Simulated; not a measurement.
A free-standing Janus 2H monolayer of AsSI, relaxed with r2SCAN. In-plane lattice: a = 3.724 Å, b = 3.724 Å, γ = 120.0°; thickness between the outer nuclei 3.55 Å. Around As lie 3 S at 2.56 Å and 3 I at 3.05 Å; around S lie 3 As at 2.56 Å; around I lie 3 As at 3.05 Å.

```
CELL_PARAMETERS angstrom
3.72367 0.00000 0.00000
-1.86183 3.22479 0.00000
0.00000 0.00000 30.09009
ATOMIC_POSITIONS crystal
As 0.33333 0.66667 0.30772
S 0.66667 0.33333 0.35380
I 0.66667 0.33333 0.23578
```
The sheet repeats along a and b alone.

5 runs of the program on this cell differ in the functional (and in the settings that go with it). Levels are in eV from each run's valence top; v1 is the last filled band, c1 the first empty one.

Run A, mean stress -0.7 N/m (compression positive):
```tsv
point	v4	v3	v2	v1	c1	c2
Γ	-2.82	-1.67	0.00	0.00	2.46	2.46
M	-4.29	-2.52	-1.64	-1.22	1.66	3.59
K	-4.82	-3.50	-1.74	-1.42	2.12	4.13
```

Run B, mean stress 0.0 N/m (compression positive):
```tsv
point	v4	v3	v2	v1	c1	c2
Γ	-2.60	-1.51	0.00	0.00	1.42	1.42
M	-3.96	-2.28	-1.49	-1.11	0.72	2.53
K	-4.37	-3.18	-1.58	-1.27	1.11	2.98
```

Run C, mean stress -2.1 N/m (compression positive):
```tsv
point	v4	v3	v2	v1	c1	c2
Γ	-2.42	-1.60	0.00	0.00	1.27	1.27
M	-3.75	-2.30	-1.42	-1.08	0.46	2.19
K	-4.21	-3.14	-1.64	-1.20	0.88	2.69
```

Run D, mean stress -0.3 N/m (compression positive):
```tsv
point	v4	v3	v2	v1	c1	c2
Γ	-2.73	-1.57	0.00	0.00	1.85	1.85
M	-4.15	-2.38	-1.56	-1.17	1.13	3.01
K	-4.59	-3.33	-1.64	-1.35	1.55	3.49
```

Run E, mean stress +0.5 N/m (compression positive):
```tsv
point	v4	v3	v2	v1	c1	c2
Γ	-2.45	-1.56	0.00	0.00	1.31	1.31
M	-3.76	-2.26	-1.43	-1.08	0.54	2.27
K	-4.22	-3.12	-1.60	-1.22	0.94	2.74
```

Q: Match the runs to LDA, PBE, r2SCAN, r2SCANh, PBE0.

A: A is PBE0, B is r2SCAN, C is LDA, D is r2SCANh, E is PBE. In order of the gap: LDA 0.46, PBE 0.54, r2SCAN 0.72, r2SCANh 1.13, PBE0 1.66 eV. The stress vanishes for r2SCAN, which relaxed the cell.

No spin polarisation. The prototype was imposed, so other structures may be more stable.

Spin-orbit coupling is left out, which matters wherever the heavy atoms make up the band edges.

The stress of a hybrid is loosely converged in these runs.

The meshes of the hybrids are coarse, so their gaps aren't converged to the digits shown.

Wall time of the runs with 3 atoms in the input: LDA single point, 6.4 s; PBE band structure, 8.5 s; r2SCAN single point, 14 s; r2SCAN relaxation, 39 s; PBE relaxation, 51 s; PBE0 single point, 2.7 min; r2SCANh single point, 3.9 min. They ran on 4 threads of Arm Neoverse V1. Launch command: `dft run input.yaml --threads 4 --pin off --max-ram 5529MiB --backend cpu --events-out ev --progress --plain --runs-dir out`. The times give a sense of scale, and aren't a controlled comparison. The hosts were shared, and the program was a development build.
